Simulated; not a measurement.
**Energy, volume and coordination in MgZn2TeS2**

Computed with DFT PBE, scalar-relativistic, plane waves, PAW. All cells share a 420 eV cutoff and Γ-centred k meshes spaced at most about 0.3 Å⁻¹ (about 0.25 or finer for metals, 2π included). No spin polarisation.

Temperature and zero-point effects are left out. Rows are sorted by volume; energies count from the lowest form computed. Coordination counts S or Te atoms around Mg and Zn (for each partner element, those within 1.25 times its shortest distance or 1.15 times the sum of covalent radii, where it is the nearest in units of that sum or under 1.3; a plus sign parts groups by distance over the sum of covalent radii; the shortest distance is added where it exceeds 1.18 times the sum of covalent radii).

```
row    form    source  atoms           coordination  V (Å³/atom)  gap on mesh (eV)  ΔE (meV/atom)
  1   P-3m1  invented      6             Mg 6, Zn 6         19.5                 0              0
  2    Pmmm  invented      6  Mg 4, Zn 4 from 2.8 Å         23.9                 0            583
  3  P4/mmm  invented      6  Mg 2, Zn 4 from 3.0 Å         25.3                 0              ?
  4  P4/mmm  invented      6  Mg 2, Zn 4 from 3.2 Å         25.7                 0            890
  5   P-4m2  invented      6           Mg 4, Zn 1+4         26.2              0.08            294
```

The cell of row 3:

Space group P4/mmm (No. 123). a = 5.299 Å, b = 5.299 Å, c = 5.396 Å, α = 90.00°, β = 90.00°, γ = 90.00°
```tsv
atom	site	symmetry	x	y	z
Mg	1b	4/mmm	0.0000	0.0000	0.5000
Zn	2h	4mm	0.5000	0.5000	0.7422
Te	1a	4/mmm	0.0000	0.0000	0.0000
S	2f	mmm.	0.5000	0.0000	0.0000
```

Problem. Estimate the missing energy, and say where the row ranks.

Solution. 0.81 eV/atom, which puts it above row 2 and below row 4. Counting S or Te atoms around Mg and Zn, row 3 has Mg 2, Zn 4 from 3.0 Å and the lowest form (row 1) has Mg 6, Zn 6.

An observed structure of this formula, if there is one, may be missing.

No dispersion correction is applied, so the spacing and binding between layers, chains or molecules are poorly described (P-4m2), and this can change margins and order among such cells. These runs have no spin–orbit coupling, which can matter for Te. Cells relaxed within their symmetry can be saddle points. Some types were kept out of the candidates beforehand, so the set may lack a known form.
